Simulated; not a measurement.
A 10-atom cell of In₂O₃ built on β-Ga2O3 (relaxed group C2/m), relaxed with r2SCAN. In has 6 O at 2.06–2.30 Å; In has 6 O at 2.07–2.51 Å; O has 3 In at 2.06–2.07 Å; O has 4 In at 2.12–2.25 Å; O has 5 In at 2.12–2.51 Å.

Space group C2/m (No. 12). a = 12.125 Å, b = 3.305 Å, c = 6.862 Å, α = 90.00°, β = 106.33°, γ = 90.00°

| atom | site | symmetry | x | y | z |
| --- | --- | --- | --- | --- | --- |
| In | 4i | m | 0.8512 | 0.5000 | 0.6730 |
| In | 4i | m | 0.8669 | 0.0000 | 0.1755 |
| O | 4i | m | 0.5269 | 0.0000 | 0.7969 |
| O | 4i | m | 0.8400 | 0.0000 | 0.4674 |
| O | 4i | m | 0.7069 | 0.5000 | 0.1443 |

4 runs of a plane-wave code on this cell differ in the functional (and in the settings that go with it). Levels are in eV from each run's valence top; v1 is the last filled band, c1 the first empty one.

Run A, mean stress -1.0 GPa (compression positive):
```tsv
point	v5	v3	v1	c1	c2	c3
Γ	-0.57	-0.26	-0.08	2.52	6.46	7.88
C	-0.77	-0.39	-0.23	6.67	7.16	7.89
Y₂	-0.73	-0.39	-0.17	5.09	5.89	7.10
M₂	-0.34	-0.19	0.00	5.64	5.67	6.63
D	-0.81	-0.52	-0.24	7.44	7.64	8.29
A	-0.65	-0.52	-0.26	4.77	4.89	7.78
```

Run B, mean stress +6.1 GPa (compression positive):
```tsv
point	v5	v3	v1	c1	c2	c3
Γ	-0.64	-0.34	-0.05	0.99	4.68	6.10
C	-0.75	-0.46	-0.11	4.87	5.32	5.99
Y₂	-0.77	-0.42	-0.08	3.51	4.23	5.26
M₂	-0.43	-0.25	0.00	3.99	4.01	4.88
D	-0.85	-0.60	-0.15	5.59	5.77	6.34
A	-0.66	-0.55	-0.34	3.23	3.31	5.97
```

Run C, mean stress -1.1 GPa (compression positive):
```tsv
point	v5	v3	v1	c1	c2	c3
Γ	-0.56	-0.26	-0.07	3.22	7.22	8.63
C	-0.77	-0.39	-0.24	7.42	7.92	8.67
Y₂	-0.73	-0.39	-0.17	5.84	6.65	7.86
M₂	-0.34	-0.18	0.00	6.39	6.42	7.39
D	-0.82	-0.53	-0.25	8.20	8.40	9.07
A	-0.66	-0.52	-0.26	5.51	5.64	8.53
```

Run D, mean stress 0.0 GPa (compression positive):
```tsv
point	v5	v3	v1	c1	c2	c3
Γ	-0.62	-0.32	-0.06	1.56	5.32	6.81
C	-0.76	-0.44	-0.14	5.61	6.04	6.73
Y₂	-0.75	-0.41	-0.10	4.08	4.79	5.93
M₂	-0.41	-0.22	0.00	4.58	4.61	5.53
D	-0.82	-0.57	-0.18	6.31	6.50	7.10
A	-0.64	-0.55	-0.32	3.75	3.86	6.67
```

Question: Match the runs to PBE, r2SCAN, HSE06, PBE0.

Answer: A is HSE06, B is PBE, C is PBE0, D is r2SCAN. In order of the gap: PBE 0.99, r2SCAN 1.56, HSE06 2.52, PBE0 3.22 eV. The stress vanishes for r2SCAN, which relaxed the cell.

All values are calculated for a non-magnetic cell, which may be hypothetical.

Spin-orbit coupling is left out, which matters wherever the heavy atoms make up the band edges.

The program warns that its thresholds are loose for a hybrid's stress.

The meshes of the hybrids are coarse, so their gaps aren't converged to the digits shown.

Wall time of the runs with 10 atoms in the input: PBE band structure, 17 s on 2 threads; r2SCAN single point, 26 s on 2 threads; PBE0 single point, 50 s on one NVIDIA H100 GPU, with 2 threads; HSE06 single point, 90 s on one NVIDIA H100 GPU, with 2 threads; PBE relaxation, 2.8 min on 2 threads; r2SCAN relaxation, 3.9 min on 2 threads. They ran on 2 threads of AMD EPYC 7R13 (Zen 3), plus one NVIDIA H100 GPU for 2 of the runs. Launch command of the longest: `dft run input.yaml --threads 2 --pin off --max-ram 20275MiB --backend cpu --events-out ev --progress --plain --runs-dir out`. The times give a sense of scale, and aren't a controlled comparison. The hosts were shared, so the times are rough. The program was a development build.
